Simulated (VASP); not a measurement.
# Mo: band structure

Mo, Im-3m (no. 229), 1 atom in the cell. PBE; PAW potentials Mo_sv (PBE set).

What the run is for: bands; Route: KPOINTS_OPT.

## Input

INCAR:
```
SYSTEM = Mo
GGA      = PE             ! functional
ISMEAR   = 1              ! smearing method
SIGMA    = 0.05           ! smearing width, eV
LWAVE    = .False.        ! write WAVECAR
LCHARG   = .False.        ! write CHGCAR
NBANDS   = 31             ! bands
PREC     = Accurate       ! precision mode
LASPH    = .True.         ! aspherical terms in the spheres
LREAL    = .False.        ! projectors in reciprocal space
ALGO     = Normal         ! electronic algorithm
EDIFF    = 1E-7           ! SCF threshold, eV
NELM     = 120            ! most SCF steps
GGA_COMPAT= .False.      
ENCUT    = 490            ! plane-wave cutoff, eV
LMAXMIX  = 6              ! l up to which the mixer works
```

KPOINTS:
```
Automatic mesh
0
Gamma
  19 19 19
  0 0 0
```

KPOINTS_OPT:
```
path GHNGPH,PN
12
line-mode
reciprocal
 0.0000000000  0.0000000000  0.0000000000  G
 0.5000000000 -0.5000000000  0.5000000000  H

 0.5000000000 -0.5000000000  0.5000000000  H
 0.0000000000  0.0000000000  0.5000000000  N

 0.0000000000  0.0000000000  0.5000000000  N
 0.0000000000  0.0000000000  0.0000000000  G

 0.0000000000  0.0000000000  0.0000000000  G
 0.2500000000  0.2500000000  0.2500000000  P

 0.2500000000  0.2500000000  0.2500000000  P
 0.5000000000 -0.5000000000  0.5000000000  H

 0.2500000000  0.2500000000  0.2500000000  P
 0.0000000000  0.0000000000  0.5000000000  N
```

POSCAR:
```
Mo
1.0
   -1.5838089719      1.5838089719      1.5838089719
    1.5838089719     -1.5838089719      1.5838089719
    1.5838089719      1.5838089719     -1.5838089719
Mo
1
Direct
    0.0000000000      0.0000000000      0.0000000000
```

Commands:
```
cat potpaw_PBE.64/Mo_sv/POTCAR > POTCAR
mpirun -np 1 vasp_std > vasp.out
```

## Result

- Smallest gap over path and mesh (eV): 0.000
- Fermi level (eV): 12.368

VASP 6.6.1 took 75 s on 1 core (Intel Xeon Platinum 8259CL @ 2.50GHz (Skylake/Cascade Lake)), a shared host.
